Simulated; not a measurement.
# Structure relaxation of BAs3

These are results of DFT PBE, scalar-relativistic, plane waves, PAW, not measurements. Cutoff 420 eV, Γ-centred k mesh, Gaussian smearing, no spin polarisation in the final step.

The start puts BAs3 on the anti-Na3As structure type (P6_3/mmc, No. 194), with B in place of As, As in place of Na, at a guessed volume.

```
B As
1.0
     4.72297    0.00000    0.00000
    -2.36148    4.09021    0.00000
     0.00000    0.00000    8.25114
B As
2 6
Direct
  0.33333 0.66667 0.25000
  0.66667 0.33333 0.75000
  0.00000 0.00000 0.25000
  0.00000 0.00000 0.75000
  0.33333 0.66667 0.58330
  0.66667 0.33333 0.08330
  0.33333 0.66667 0.91670
  0.66667 0.33333 0.41670
```

Cell and atoms relax at zero pressure; the relaxation can't lower the symmetry of the start. After a coarse first stage the cell is made exact in the group found at 0.06 Å.

The zero of energy is the elements' standard structures at the same level; no fitted shifts are applied.

Task: Describe the relaxed structure.

Result: It keeps P6_3/mmc (No. 194), but not the shape of the type it started on. Conventional cell: a = 3.457 Å, c = 21.544 Å. B is coordinated by 3 As at 2.00 Å; around As on Wyckoff site b (2 atoms of the primitive cell) lie 3 B at 2.00 Å; As on Wyckoff site f (4 atoms of the primitive cell) is coordinated by 3 As at 2.46 Å.

Space group P6_3/mmc (No. 194). a = 3.457 Å, b = 3.457 Å, c = 21.544 Å, α = 90.00°, β = 90.00°, γ = 120.00°
```
atom site symmetry x y z
   B    2c      -6m2  0.3333  0.6667  0.2500
  As    2b      -6m2  0.0000  0.0000  0.2500
  As    4f       3m.  0.3333  0.6667  0.4668
```

Task: What are its volume, energy, density and gap?

Result: The volume per atom is 27.9 Å³, the density is 3.5 g/cm³ and the energy over the elements is 0.205 eV/atom. The gap on the 12×12×2 mesh is 0.50 eV.

The final run used a 12×12×2 mesh on its 8-atom cell and 0.02 eV smearing. Weakly bound directions are ill-defined at this level, which has no dispersion term. Symmetry constrained the relaxation, so the result can be a saddle point.

Cost: 3 runs of about 10 core-minutes in all, on Arm Neoverse V2 (shared hosts).